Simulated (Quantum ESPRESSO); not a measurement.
Runs of Quantum ESPRESSO 7.5 on TiTe. The structure is tetragonal, space group P4_2/mmc (No. 131). The conventional cell has a = 4.868 Å, b = 4.868 Å, c = 6.061 Å, α = 90.00°, β = 90.00°, γ = 90.00°. Ti (site symmetry mmm) has 4 Te at 2.87 Å as nearest neighbours. Te (site symmetry -4m2) has 4 Ti at 2.87 Å and 2 Te at 3.03 Å as nearest neighbours. The cell comes from a database or a generator and needn't be the stable form of this composition.

```tsv
level	gap on the mesh (eV)	pressure (GPa)	moment (μB)
revPBE+U	none	3.2	(b)
RPBE+U	none	3.6	(a)
PBEsol+U	none	0.4	0.00
PW91+U	none	2.3	0.00
```

Alike in all rows: task single point; potentials or basis unnamed-code NC SR PBE; spin collinear, antiferromagnetic start; Ti d U = 2 eV; cell as given; k mesh 4 × 4 × 3; cutoff (eV) 1156; smearing gaussian 0.05 eV.

Problem. Estimate the missing entries.

Solution. (a) 0.02; (b) 0.03.

Caveats: the potentials were made for another functional, which shifts forces and pressure; the U is typed as a test and isn't derived for this compound.

A k mesh can miss the band edges, and the runs leave out spin-orbit coupling on Te.

A gap of «none» marks a metal or a gap under the smearing width.

Runs at the PBE level aren't shown here.

Wall-clock times with 4 atoms in the input: revPBE+U single point, 4.7 min; PBEsol+U single point, 5.2 min; RPBE+U single point, 5.3 min; PW91+U single point, 5.4 min. They ran on 2 MPI ranks of Arm Neoverse V2. Launch command: `OMP_NUM_THREADS=1 mpirun -n 2 pw.x -nk 2 -in pw.in > pw.out`. Each time covers all that its run computed. The hosts were shared, so the times are rough.
